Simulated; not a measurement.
# MoSe2: a single-point run

Aim: a sound single-point run of MoSe2. The structure is shown as the input types it. The cell is built on a prototype (CdI2 type) and needn't be the phase found in nature.

Method: density functional or hybrid calculation with the settings of its input, plane waves.

1 further run of the same task is left out (it didn't finish).

## 1. Starting point

It takes space group P-3m1 (No. 164, trigonal). Conventional cell: a = 3.303 Å, b = 3.303 Å, c = 6.520 Å, α = 90.00°, β = 90.00°, γ = 120.00°. Mo (site symmetry -3m) has 6 Se at 2.54 Å as nearest neighbours. Se (site symmetry 3m) has 3 Mo at 2.54 Å as nearest neighbours.

Coordinates:

```xyz
3
Lattice="3.3029 0.0000 0.0000 -1.6514 2.8604 0.0000 0.0000 0.0000 6.5201" Properties=species:S:1:pos:R:3 pbc="T T T"
Mo    0.0000    0.0000    0.0000
Se    0.0000    1.9069    1.6849
Se    1.6514    0.9535    4.8351
```

## 2. The calculation

input.yaml

```yaml
crystal:
  lattice:
    - [3.3028517916, 0.0, 0.0]
    - [-1.6514258958, 2.8603535564, 0.0]
    - [0.0, 0.0, 6.5200580427]
  atoms:
    - { symbol: Mo, position: [0.0, 0.0, 0.0] }
    - { symbol: Se, position: [0.3333333333, 0.6666666667, 0.2584225787] }
    - { symbol: Se, position: [0.6666666667, 0.3333333333, 0.7415774213] }
kpoints:
  mp_grid: { grid: [6, 6, 4] }
hamiltonian:
  xc: r2scan
scf:
  occupations: { method: cold, width: 1.5 }
  n_extra_bands: 4
output:
  forces: true
  stress: true
  eigenvalues: true
```

Started as:

```console
$ dft run input.yaml --threads 4 --pin off --max-ram 3686MiB --backend cpu --events-out ev --progress --plain --runs-dir out
```

What happens when this is run?

The run converged and reported no error. Convergence says nothing about whether the input makes sense.

Look at the input: scf.occupations.width is 1.5. Occupations are smeared over electronvolts, wider than many features of the bands.

To check: set scf.occupations.width to 0.05.

Of two timed runs behind this (inputs of 3 atoms), the shorter needed 3.3 s of wall time and the longer 3.7 s, on 4 threads of Arm Neoverse N1. The hosts were shared, so the times are rough. The program was a development build.
